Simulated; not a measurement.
**ZnNi: checking an input**

System: ZnNi, a thin unrelaxed slab with vacuum; the cell holds 4 atoms.

Method: DFT, PBE, PAW, plane waves, scalar-relativistic in a development build ahead of 0.2.0.

```yaml
crystal:
  lattice:
    - [3.897445, 0.0, 0.0]
    - [-0.026474, 4.008293, 0.0]
    - [0.0, 0.0, 16.890785]
  atoms:
    - { symbol: Zn, position: [0.372295, 0.836032, 0.123826] }
    - { symbol: Zn, position: [0.85878, 0.383139, 0.293413] }
    - { symbol: Ni, position: [0.873278, 0.895508, 0.037109], spin: 2.0 }
    - { symbol: Ni, position: [0.317208, 0.356246, 0.213493], spin: 2.0 }
magnetization:
  spin_polarized: true
hamiltonian:
  xc: pbe
  pseudopotentials: { kind: paw }
basis:
  ecutwfc: 420
kpoints:
  mp_grid: { grid: [7, 6, 1] }
scf:
  occupations: { method: fixed }
  lower_state_search: "off"
  max_iter: 60
output:
  forces: true
  stress: false
```

Only one magnetic start was run, with no search, so the state need not be the lowest.

Machine: 2 threads of Arm Neoverse N1, with other jobs on the host.

Does the program run this input?

No, it refuses it: inconsistent input (scf.occupations.method, magnetization): a σ = 0 step fill (method: fixed, or a smearing width below the step floor) with no hard lock on the total moment puts the same N_el/2 bands in each spin channel, which gives a total moment of zero, but the starting moments sum to +4.0000 μB; make the starting moments (crystal.atoms[].spin / magnetization.per_species / magnetization.initial_magnetization) sum to zero, or set magnetization.spin_locking.lock_magnetization: hard with an even integer magnetization.initial_magnetization, or use a smearing method with a finite width, such as fermi_dirac

What has to change?

The setting at fault is “fixed occupations”: with Gaussian smearing of 0.1 eV and the automatic number of bands the same cell converges in 25 iterations, magnetic with very unequal moments on like atoms, site moments Ni3 0.53, Ni4 -0.03 μB, total 0.47 μB per cell. Changes that cure it: Fermi–Dirac smearing of 0.1 eV (26 iterations, free energy shifted by -17.9 meV/atom, zero-width estimate shifted by +2.1 meV/atom, forces change by up to 0.080 eV/Å).
